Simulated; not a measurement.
## Notes on Y$_{2}$BrF

```xyz
4
Lattice="2.0757 3.5530 0.0240 -1.9833 3.4997 0.0343 -0.0479 -2.2949 6.8167" Properties=species:S:1:pos:R:3 pbc="T T T"
Y    -0.0518    0.0224    4.8939
Y     0.1144    4.6877    2.0143
Br    2.0515    3.5678    0.0950
F     0.0012    2.3061    3.4697
```

The numbers come from plane-wave PAW DFT: r2SCAN, no spin polarisation, 500 eV, 5×5×3 (shifted by 0.5, 0.5, 0.5 steps) k points, fermi-dirac occupations (width 0.1 eV). Nothing was relaxed.

(1) Give the Bader charges.

(2) What does the stress say?

(3) Is there a gap?

(4) What do density and ELF say about some of the short contacts?

(5) Where is the largest force?

Origin: a cell with some sites substituted, so it need not be a known compound. Caveats: many states at the Fermi level without spin polarisation, so a magnetic state may lie lower; the k mesh is coarse if the cell is a metal.

## Answers

(1) Bader charges in e: Y +1.10 to +1.20, Br -1.26, F -1.03. In the mean Y gives up most and Br takes most.

(2) The pressure is -5.9 GPa (compression positive), so with the atoms held at these fractions the cell would first shrink; the forces are large, so a full relaxation may end otherwise. The principal stresses -7.1, -6.5, -4.0 GPa differ, so its shape would change too.

(3) It is a metal, with about 4.7 states/eV a cell as the mean within 0.25 eV of the Fermi level, mostly Y d (75 %).

(4) Y–F at 2.69 Å: least valence density 0.13 e/Å³ and ELF 0.04 there. Y–Br at 2.95 Å: least valence density 0.17 e/Å³ and ELF 0.09 there. Both are smooth PAW fields, read partly inside the augmentation spheres.

(5) The largest is on Y2: 1.25 eV/Å, components (-0.16, 0.05, 1.24). It makes 62° with the line to a nearest neighbour, F4 at 2.72 Å.

Run time: the run behind this (4 atoms in its input) took 57 s of wall time on 2 threads (processor not recorded). The program was a development build.
